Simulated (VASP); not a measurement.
A run of VASP 6.6.1:

INCAR

```
SYSTEM = ZrS2
PREC = Accurate
ENCUT = 520
EDIFF = 1E-6
ISMEAR = 0
SIGMA = 0.01
LREAL = .False.
LASPH = .True.
NELM = 100
ALGO = Fast
ISIF = 2
LWAVE = .False.
LCHARG = .False.
GGA = PE
NBANDS = 19
```

Contents of KPOINTS:

```
regular mesh
0
Gamma
  6 6 6
  0 0 0
```

The input POSCAR:

```
ZrS2
1.0
    1.8394582235      1.0620117005      5.9893517699
   -1.8394582235      1.0620117005      5.9893517699
    0.0000000000     -2.1240234010      5.9893517699
Zr S
1 2
Direct
    0.0000000000      0.0000000000      0.0000000000
    0.2532313292      0.2532313292      0.2532313292
    0.7467686708      0.7467686708      0.7467686708
```

Potentials or basis: VASP PAW PBE potentials, release 64 (Zr_sv, S).

Run with:

```sh
$ cat potpaw_PBE.64/Zr_sv/POTCAR potpaw_PBE.64/S/POTCAR > POTCAR
$ mpirun -np 1 vasp_std > vasp.out
```

Hardware: 1 thread of Intel(R) Xeon(R) Platinum 8488C (Sapphire Rapids), on a shared host.

Problem. How long does it take, and how much memory?

Solution. Run time: 110 s on 1 thread of Intel(R) Xeon(R) Platinum 8488C (Sapphire Rapids), with other jobs on the host, peak memory 0.33 GiB. Counts: scf iterations 19, k points 32.
